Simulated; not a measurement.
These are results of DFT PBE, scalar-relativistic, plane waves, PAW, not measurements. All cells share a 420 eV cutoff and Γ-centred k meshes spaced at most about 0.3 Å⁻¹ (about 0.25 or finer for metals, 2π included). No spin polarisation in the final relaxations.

These are static total energies at zero pressure.

Compare these two cells of Si₅W, each relaxed at this level.

A.

```yaml
crystal:
  lattice:
    - [4.70831, 0.00000, 0.00000]
    - [-2.35415, 4.07751, 0.00000]
    - [0.00000, 0.00000, 4.68756]
  atoms:
    - { symbol: Si, position: [0.33333, 0.66667, 0.00000] }
    - { symbol: Si, position: [0.66667, 0.33333, 0.00000] }
    - { symbol: Si, position: [0.50000, 0.00000, 0.50000] }
    - { symbol: Si, position: [0.50000, 0.50000, 0.50000] }
    - { symbol: Si, position: [0.00000, 0.50000, 0.50000] }
    - { symbol: W, position: [0.00000, 0.00000, 0.00000] }
```

B.

```yaml
crystal:
  lattice:
    - [4.47216, 0.00000, 0.00000]
    - [-2.23608, 3.87300, 0.00000]
    - [0.00000, 0.00000, 4.97750]
  atoms:
    - { symbol: Si, position: [0.33333, 0.66667, 0.75295] }
    - { symbol: Si, position: [0.66667, 0.33333, 0.75295] }
    - { symbol: Si, position: [0.66667, 0.33333, 0.24705] }
    - { symbol: Si, position: [0.33333, 0.66667, 0.24705] }
    - { symbol: Si, position: [0.00000, 0.00000, 0.50000] }
    - { symbol: W, position: [0.00000, 0.00000, 0.00000] }
```

Problem. Which is lower in energy, and by how much?

Solution. B is lower, by 0.37 eV/atom. A has space group P6/mmm (No. 191), 15.0 Å³/atom and no gap on its mesh; B has space group P6/mmm (No. 191), 14.4 Å³/atom and no gap. Counting Si atoms around W (those within 1.25 times the shortest such distance or 1.15 times the sum of covalent radii, 1.27 where that leaves under three; a plus sign parts nearer from farther groups), A has W 6+12 and B has W 2+12. A holds Si–Si nets (shortest 2.35 Å); B holds Si–Si bonds in all directions (shortest 2.46 Å). The denser one is the lower, and pressure would at first widen the difference. Even the lower one lies +0.38 eV/atom against the reference forms of the elements (uncorrected), so neither is stable at this level. In A, Si on a site of symmetry -6m2 is surrounded by 9 Si at 2.71–2.72 Å and 3 W at 2.72 Å; Si on a site of symmetry mmm is surrounded by 4 Si at 2.35 Å and 4 Si at 2.71 Å; W is surrounded by 6 Si at 2.72 Å and 12 Si at 3.32 Å. In B, around Si on a site of symmetry 3m lie 5 Si at 2.46–2.58 Å, 3 W at 2.86 Å and 3 Si at 2.87 Å; Si on a site of symmetry 6/mmm has 2 W at 2.49 Å and 12 Si at 2.87 Å; W is surrounded by 2 Si at 2.49 Å and 12 Si at 2.86 Å. Both come from invented guesses. A third cell relaxed alike, in P-62m, lies 142 meV/atom below the lower of the two.

Spin–orbit coupling, which can matter for W, is left out. Cells relaxed within their symmetry can be saddle points.

B's advantage shows that the shortest Si–Si contacts do not decide the order. A has the 2.35 Å separation typical of elemental silicon, but in flat nets where the bond angles are far from tetrahedral, and its remaining Si atoms have no Si neighbour closer than 2.71 Å. B spreads its bonding over a three-dimensional framework of longer, individually weaker Si–Si contacts and adds two short W–Si contacts at 2.49 Å. Better use of the Si valence orbitals, together with W 5d–Si 3p overlap along those contacts, probably outweighs the stretching, though total energies alone cannot separate the two contributions.

Both cells force silicon out of its preferred tetrahedral sp³ bonding, which plausibly explains why W–Si bonding fails to make either favourable against the elements. The P-62m cell shows that B is not the best arrangement at this composition, yet it too remains above the elements. The more demanding comparison is with WSi₂ plus silicon, since the disilicide is a well-known stable compound.

Run times: 3 of the runs behind this (PBE cell relaxation; inputs of 6 atoms) took 2.1 to 3 min of wall time each, on one thread of Intel Xeon at 2.5 GHz (Skylake/Cascade Lake). Launch command: `dft run input.yaml --threads 1 --pin off --max-ram 2560MiB --backend cpu --events-out ev --progress --plain --runs-dir out`. The hosts were shared with other jobs. The program was a development build.
